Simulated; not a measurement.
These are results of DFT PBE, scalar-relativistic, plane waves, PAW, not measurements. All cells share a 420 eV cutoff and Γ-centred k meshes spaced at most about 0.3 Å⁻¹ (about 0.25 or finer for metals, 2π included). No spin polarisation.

Each guess is relaxed in cell and atoms at zero pressure, on a coarse mesh first where it starts far from rest and then on a converged one. The steps can't lower the symmetry of the start, but it can rise. Energies are static (0 K, no zero-point motion).

Two unrelaxed guesses for Hf2SiOF2:

Guess 1.

```
Hf Si O F
1.0
     3.83841    0.00000    0.00000
     0.00000    3.83841    0.00000
     0.00000    0.00000    6.15007
Hf Si O F
2 1 1 2
Direct
  0.50000 0.50000 0.82875
  0.00000 0.00000 0.16438
  0.50000 0.50000 0.32032
  0.00000 0.00000 0.69730
  0.50000 0.00000 0.99462
  0.00000 0.50000 0.99462
```

Guess 2.

```
Hf Si O F
1.0
     3.74320    0.00000    0.00000
    -1.87160    3.24170    0.00000
     0.00000    0.00000    6.23310
Hf Si O F
2 1 1 2
Direct
  0.33333 0.66667 0.26408
  0.66667 0.33333 0.73592
  0.00000 0.00000 0.50000
  0.00000 0.00000 0.00000
  0.33333 0.66667 0.66814
  0.66667 0.33333 0.33186
```

Question: Which guess leads to the lower structure, and by how much?

Answer: Guess 1 ends lower, by 196 meV/atom. Guess 1: P4mm at 15.1 Å³/atom → P4mm at 13.3 Å³/atom; Guess 2: P-3m1 at 12.6 Å³/atom → P-3m1 at 13.0 Å³/atom. The shortest distance is 2.27 Å (Hf–F and F–F) in the end of guess 1 and 2.19 Å (Hf–F) in the end of guess 2. End of guess 1. Conventional cell: a = 3.207 Å, c = 7.774 Å. Hf on its first site is surrounded by 4 O at 2.28 Å, 4 F at 2.42 Å, 1 Si at 2.76 Å and 4 Hf at 3.21 Å; Si has 5 Hf at 2.76–2.77 Å; around O lie 4 Hf at 2.28 Å and 4 F at 2.63 Å; around F lie 4 F at 2.27 Å, 2 Hf at 2.27 Å, 2 Hf at 2.42 Å and 2 O at 2.63 Å; 1 more site not described. End of guess 2. Conventional cell: a = 3.746 Å, c = 6.435 Å. Hf has 3 F at 2.19 Å, 1 F at 2.50 Å, 3 O at 2.59 Å and 3 Si at 2.80 Å; around Si lie 6 Hf at 2.80 Å, 6 F at 3.05 Å and 2 O at 3.22 Å; O is surrounded by 6 F at 2.41 Å, 6 Hf at 2.59 Å and 2 Si at 3.22 Å; F has 3 Hf at 2.19 Å, 3 O at 2.41 Å, 1 Hf at 2.50 Å, 3 F at 3.04 Å and 3 Si at 3.05 Å.

Ends held by symmetry can be saddle points. These runs have no spin–orbit coupling, which can matter for Hf.
